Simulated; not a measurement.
# Calculated with an electronic-structure code: Na2PAu, settings compared

Input:

```yaml
crystal:
  lattice:
    - [4.511145, 3.676396, 0.0]
    - [4.511145, -3.676396, 0.0]
    - [0.0, 0.0, -5.679405]
  atoms:
    - { symbol: P, position: [0.2076, 0.7924, 0.75] }
    - { symbol: P, position: [0.7924, 0.2076, 0.25] }
    - { symbol: Au, position: [0.5, 0.5, 0.0] }
    - { symbol: Au, position: [0.5, 0.5, 0.5] }
    - { symbol: Na, position: [0.6614, 0.9836, 0.75] }
    - { symbol: Na, position: [0.3386, 0.0164, 0.25] }
    - { symbol: Na, position: [0.9836, 0.6614, 0.25] }
    - { symbol: Na, position: [0.0164, 0.3386, 0.75] }
  symmetry: { tolerance: 0.0003 }
kpoints:
  mp_grid: { grid: [3, 3, 3], shift: [0, 0, 0] }
magnetization:
  spin_polarized: false
scf:
  occupations: { method: methfessel_paxton, width: 0.0563 }
hamiltonian:
  pseudopotentials: { kind: paw }
  xc: pbe
basis:
  ecutwfc: 420
output:
  forces: true
  stress: true
  eigenvalues: true
```

Launch command:

```bash
dft run input.yaml --threads 1 --pin off --max-ram 2560MiB --backend cpu --events-out ev --progress --plain --runs-dir out
```

Origin of the cell: a known structure type with other elements, at an estimated volume, so it need not be a known compound.

Output of this run (shortened):

```
SCF iter   1: F=—  HF=-33759.098320 eV  Δρ=3.20e-3  dr2=2.15e-2  defer=4
SCF iter   2: F=—  HF=-33759.093671 eV  S|Δr|=    0.00e0  Δρ=1.30e-3  dr2=2.72e-3  defer=13
SCF iter   3: F=—  HF=-33759.093372 eV  S|Δr|=    0.00e0  Δρ=5.88e-4  dr2=7.59e-4  defer=1
SCF iter   4: F=—  HF=-33759.093319 eV  S|Δr|=    0.00e0  Δρ=1.30e-4  dr2=4.48e-5  defer=1
SCF iter   5: F=—  HF=-33759.093356 eV  S|Δr|=    0.00e0  Δρ=4.05e-5  dr2=4.89e-6  defer=1
SCF iter   6: F=—  HF=-33759.093356 eV  S|Δr|=    0.00e0  Δρ=1.16e-5  dr2=2.81e-7  defer=1
SCF iter   7: F=-33759.093356 eV  HF=-33759.093356 eV  S|Δr|=    0.00e0  Δρ=3.22e-6  dr2=3.76e-8
SCF 1 converged in 7 iterations: F = -33759.093356 eV  dr2 = 3.76e-8
SCF converged after 7 iterations
Stability not checked: this state was not tested for a lower state beside it, because cold or Methfessel-Paxton smearing, or corrected tetrahedra, fill the levels in a way that the test cannot read (fill_not_monotonic; […]
Free energy (F): -33759.093356 eV
Harris-Foulkes:  -33759.093356 eV  (|F-HF|=1.46e-8)
Internal energy: -33759.093357 eV  (E = F + TS)
E sigma→0 (E₀):  -33759.093357 eV
Entropy (-TS):   0.000001 eV (0.000 meV/atom)
Fermi energy:    6.505778 eV
--- Per-component energies (eV) ---
  E_band       = -1712.584974
  E_kinetic    = 1826.814881
  E_local      = -11872.424850  (includes V_loc(G=0)·N_el)
  E_nonlocal   = 672.861056
  E_hartree    = 4713.368746
  E_xc         = -733.071449
  E_vxc        = -869.672724  (∫ρ·V_xc dr)
  E_paw        = -21603.583490  (= ΣΔE_a)
  E_vpaw       = -896.920148  (= ΣTr[D̂ρ^β])
  E_aug_tail   = 0.002738  (compensation charges beyond the density's cutoff)
  E_ewald      = -6763.060988
  E_smearing   = 0.000001  (= −TS)
  Σ components = -33759.093356   (vs F -33759.093356, Δ=0.00e0)
--- Forces (eV/Å), atoms counted from 1 ---
  atom   1  P      0.000000     1.232938     0.000000
[… 2 lines left out …]
  atom   4  Au    -0.000000    -0.000000     0.000000
  atom   5  Na    -0.032528     0.089033     0.000000
  atom   6  Na     0.032528    -0.089033     0.000000
  atom   7  Na    -0.032528    -0.089033     0.000000
  atom   8  Na     0.032528     0.089033     0.000000
  max |Σ_I F_I| component: 2.50e-16 eV/Å
--- Stress (GPa, compression-positive) ---
       -2.266054       0.000000       0.000000
        0.000000      -6.313523       0.000000
        0.000000       0.000000      -1.954329
  P = ⅓ Tr σ = -3.5113 GPa (-35.113 kbar)
```

The same input was run again with these changes:

1. `scf.occupations.width` 0.0563 → 0.01; `scf.mixing.algorithm` default → anderson; `scf.mixing.beta` default → 0.1; `scf.mixing.ndim` default → 16
2. `basis.xc_grid` default → 1
3. `kpoints.mp_grid.shift` [0, 0, 0] → [0.5, 0.5, 0.5]
4. `hamiltonian.dispersion` default → d3bj; `scf.mixing.preconditioner` default → kerker; `basis.ecutwfc` 420 → "51.4 Ry"

```
 run        end  SCF iterations  P (GPa)  max force component (eV/Å)  moment (μB)  ΔE(σ→0) (meV/atom)
base  converged               7    -3.51                       1.233            –                   0
   1  converged              11    -3.51                       1.233            –                0.00
   2  converged               7    -3.51                       1.233            –                0.00
   3  converged               7    -4.03                       1.301            –              -26.95
   4  converged               8    -5.53                       1.224            –                   –
```

Energies are compared only where functional, datasets, charge and starting cell are the same.

Caveats of the base run: no spin-orbit coupling, though heavy elements are present.

The base run took 4.2 s on 1 thread of Arm Neoverse V1 (shared host), peak memory 0.41 GiB, from the program's own first density.
